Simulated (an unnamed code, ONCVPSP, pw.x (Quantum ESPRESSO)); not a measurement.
# Equation-of-state test of one ONCV potential (Zr)

```json
{
  "Element": "zirconium (Zr)",
  "Generator": "ONCVPSP 4.0.1",
  "Type": "optimised norm-conserving Vanderbilt (ONCV)",
  "Functional": "PBE",
  "Relativity": "scalar-relativistic",
  "Frozen core": "[Ar] 3d10",
  "Valence charge": "12",
  "Reference configuration": "4s2 4p6 4d2 5s2",
  "Partial waves": "4s+5s: rc 1.95 bohr, ncon 3, nbas 6, qcut 6.4 1/bohr, 2 projectors; 4p: rc 2.10 bohr, ncon 4, nbas 8, qcut 8 1/bohr, 1 projector; 4d: rc 2.65 bohr, ncon 5, nbas 10, qcut 6.6 1/bohr, 2 projectors, debl 1.6 Ha",
  "Local potential": "polynomial inside 1.90 bohr (lpopt 5, dvloc0 2 Ha)",
  "Core correction": "Teter function fitted to the true core (icmod 2), fcfact 0.55"
}
```

Atomic tests: cutoffs needed: 13 Ha and 16 Ha (the cutoffs (Ha) at which the residual kinetic energy of the hardest occupied pseudo-wave falls to 1 and 0.1 mHa per electron); ghost test: no bound ghost flagged; no localised positive-energy state flagged; largest excitation error: -7.1 meV (all-electron minus pseudo) for 4s2 4p6 4d2 5s0, out of 4 test configurations.

Crystal test: fcc Zr in pw.x 7.5, no spin, 13³ k-points, Fermi–Dirac smearing 0.01 Ry, cutoffs 50/200 Ry. The reference is all-electron LAPW (unnamed code) with the same functional, mesh and smearing; V0 and B0 come from Birch–Murnaghan fits to the pressures at five volumes. Errors are pseudo minus all-electron; Δ is the rms difference of the E(V) curves that follow from these fits, minima aligned, over ±6 % about the mean V0. Mesh and smearing are coarse, so the numbers serve the comparison and aren't converged zero-temperature values; the lattice is a test structure that the element need not adopt.

| V (Å³/atom) | P all-electron (GPa) | P pseudo (GPa) |
| --- | --- | --- |
| 22.068 | 5.32 | 5.86 |
| 22.648 | 2.68 | 3.18 |
| 23.229 | 0.31 | 0.76 |
| 23.810 | -1.83 | -1.41 |
| 24.390 | -3.75 | -3.37 |

All-electron: a0 = 4.534 Å (V0 = 23.31 Å³/atom), B0 = 89.0 GPa.

Pseudopotential: mean pressure error (GPa): +0.46; a0 (Å): 4.542; a0 error (%): +0.17; B0 error (%): +0.2; Δ (meV/atom): 2.3.

Task: At the middle volume, how do free energy and pressure move when the wave cutoff is lowered (ecutrho kept at four times it)?

Result:

```json
{"cutoff (Ry)": "22", "shift of F (meV/atom)": "+462.9", "shift of P (GPa)": "-10.97"}
{"cutoff (Ry)": "30", "shift of F (meV/atom)": "+47.4", "shift of P (GPa)": "-1.86"}
{"cutoff (Ry)": "40", "shift of F (meV/atom)": "+3.3", "shift of P (GPa)": "-0.15"}
```

Input at the middle volume:

```
&control
  calculation='scf', prefix='x', pseudo_dir='./', outdir='./tmp', tstress=.true., disk_io='none'
/
&system
  ibrav=0, nat=1, ntyp=1, ecutwfc=50, ecutrho=200, nbnd=14,
  occupations='smearing', smearing='fd', degauss=0.01
/
&electrons
  conv_thr=1e-09, mixing_beta=0.4, electron_maxstep=70
/
ATOMIC_SPECIES
Zr 1.0 Zr.UPF
CELL_PARAMETERS angstrom
  0.00000000 2.26464521 2.26464521
  2.26464521 0.00000000 2.26464521
  2.26464521 2.26464521 0.00000000
ATOMIC_POSITIONS crystal
Zr 0.0000 0.0000 0.0000
K_POINTS automatic
13 13 13 0 0 0
```

```bash
pw.x < Zr.scf.in > Zr.scf.out
```

Lines of the output:

```
Message from routine setup:
     using ibrav=0 with symmetry is DISCOURAGED, use correct ibrav instead
     lattice parameter (alat)  =       6.0522  a.u.
     unit-cell volume          =     156.7571 (a.u.)^3
     number of electrons       =        12.00
     number of Kohn-Sham states=           14
     kinetic-energy cutoff     =      50.0000  Ry
     charge density cutoff     =     200.0000  Ry
     scf convergence threshold =      1.0E-09
     Exchange-correlation= PBE
     number of k points=    84  Fermi-Dirac smearing, width (Ry)=  0.0100
     iteration #  1     ecut=    50.00 Ry     beta= 0.40
     total energy              =    -113.29824714 Ry
     estimated scf accuracy    <       0.01452258 Ry
     iteration #  2     ecut=    50.00 Ry     beta= 0.40
     total energy              =    -113.29868621 Ry
     estimated scf accuracy    <       0.00205201 Ry
     iteration #  3     ecut=    50.00 Ry     beta= 0.40
     total energy              =    -113.29897513 Ry
     estimated scf accuracy    <       0.00013992 Ry
     iteration #  4     ecut=    50.00 Ry     beta= 0.40
     total energy              =    -113.29898058 Ry
     estimated scf accuracy    <       0.00000295 Ry
     iteration #  5     ecut=    50.00 Ry     beta= 0.40
     total energy              =    -113.29898089 Ry
     estimated scf accuracy    <       0.00000021 Ry
     iteration #  6     ecut=    50.00 Ry     beta= 0.40
     total energy              =    -113.29898094 Ry
     estimated scf accuracy    <          4.0E-09 Ry
     iteration #  7     ecut=    50.00 Ry     beta= 0.40
     total energy              =    -113.29898094 Ry
     estimated scf accuracy    <          3.0E-09 Ry
     iteration #  8     ecut=    50.00 Ry     beta= 0.40
     the Fermi energy is    13.9535 ev
!    total energy              =    -113.29898094 Ry
     estimated scf accuracy    <          1.9E-10 Ry
     smearing contrib. (-TS)   =      -0.00678245 Ry
     The total energy is F=E-TS. E is the sum of the following terms:
     one-electron contribution =     -18.40944589 Ry
     hartree contribution      =      14.15904398 Ry
     xc contribution           =     -31.90533161 Ry
     ewald contribution        =     -77.13646497 Ry
     convergence has been achieved in   8 iterations
          total   stress  (Ry/bohr**3)                   (kbar)     P=        7.62
     Message from routine punch:
     Nothing written, as per user request (disk_io='none')
```

The 8 pw.x runs together took about 83 s on one core of a shared server CPU.
